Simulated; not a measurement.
Computed with an electronic-structure code, DFT PBE, scalar-relativistic, plane waves, PAW. Settings: cutoff 420 eV, Γ-centred meshes spaced at most about 0.3 Å⁻¹, and about 0.25 Å⁻¹ or finer for metals (2π included), Gaussian smearing. No spin polarisation.

These are static total energies at zero pressure.

Compare these two cells of SiSn2, each relaxed at this level.

A.

```yaml
crystal:
  lattice:
    - [4.42489, 0.00000, 0.00000]
    - [-2.21244, 3.83206, 0.00000]
    - [0.00000, 0.00000, 10.87199]
  atoms:
    - { symbol: Si, position: [0.00000, 0.00000, 0.39121] }
    - { symbol: Si, position: [0.00000, 0.00000, 0.60879] }
    - { symbol: Sn, position: [0.33333, 0.66667, 0.05138] }
    - { symbol: Sn, position: [0.66667, 0.33333, 0.68497] }
    - { symbol: Sn, position: [0.33333, 0.66667, 0.31503] }
    - { symbol: Sn, position: [0.66667, 0.33333, 0.94862] }
```

B.

```yaml
crystal:
  lattice:
    - [4.29729, 0.00000, 0.00000]
    - [0.00000, 6.48548, 0.00000]
    - [-1.89977, 0.00000, 5.53236]
  atoms:
    - { symbol: Si, position: [0.99377, 0.81519, 0.00370] }
    - { symbol: Si, position: [0.99377, 0.18482, 0.00370] }
    - { symbol: Sn, position: [0.57913, 0.00000, 0.35474] }
    - { symbol: Sn, position: [0.75337, 0.50000, 0.23364] }
    - { symbol: Sn, position: [0.33938, 0.27068, 0.70266] }
    - { symbol: Sn, position: [0.33938, 0.72932, 0.70266] }
```

Task: Which form is favoured at zero pressure, and by what margin per atom?

Result: A is lower, by 153 meV/atom. A has Si and Sn ordered on diamond sites, space group P-3m1 (No. 164), 30.7 Å³/atom and no gap on its mesh; B has space group Pm (No. 6), 25.7 Å³/atom and no gap. Counting Si atoms around Sn (those within 1.25 times the shortest such distance or 1.15 times the sum of covalent radii; a plus sign parts nearer from farther groups; the shortest distance is added where it is long for a bond; a slash parts the counts of unlike sites), A has Sn 3/3+3 from 4.5 Å and B has Sn 2/2+2. The lower one is the more open, so pressure narrows the difference. Even the lower one lies +0.11 eV/atom against the reference forms of the elements (uncorrected), so neither is stable at this level. Origin: A, invented; B, invented, then shaken at random and relaxed again.

Cells relaxed within their symmetry can be saddle points.
